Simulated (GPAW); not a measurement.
Crystal: CeN.

```
Ce N
1.0
     0.00000    2.50550    2.50550
     2.50550    0.00000    2.50550
     2.50550    2.50550    0.00000
Ce N
1 1
Direct
  0.50000 0.50000 0.50000
  0.00000 0.00000 0.00000
```

The cell was built by a generator and isn't the measured one.

Base run:

```yaml
Program: GPAW 26.7.0
Functional: PBE
Potentials_or_basis: GPAW PAW data sets (gpaw-data 1.2.1)
Cutoff: 800 eV
Basis: pw
k_mesh: 7 × 7 × 7
Occupations: gaussian, width 0.05 eV
Spin: collinear spin, zero start
Starting_moments: "[0.0, 0.0] μB"
Hubbard_terms: Ce f U = 8 eV
```

Its results: pressure -0.5 GPa.

Question: The run is repeated on the same cell with these changes: hubbard terms from Ce f U = 8 eV to Ce f U = 5 eV; fixed moment from none to 0 μB. What comes out?

Answer: Pressure 1.0 GPa.

Caveats: one-centre terms of the f shell are cut off; the magnetic or orbital state may not be the lowest; the total moment is fixed, so each spin has its own Fermi level (some runs).

Timing: of two timed runs behind this (PBE+U single point; inputs of 2 atoms), the shorter took 31 s of wall time and the longer 47 s, on one thread of Arm Neoverse V1 or Intel Xeon Platinum 8375C (Ice Lake). The hosts were shared with other jobs.
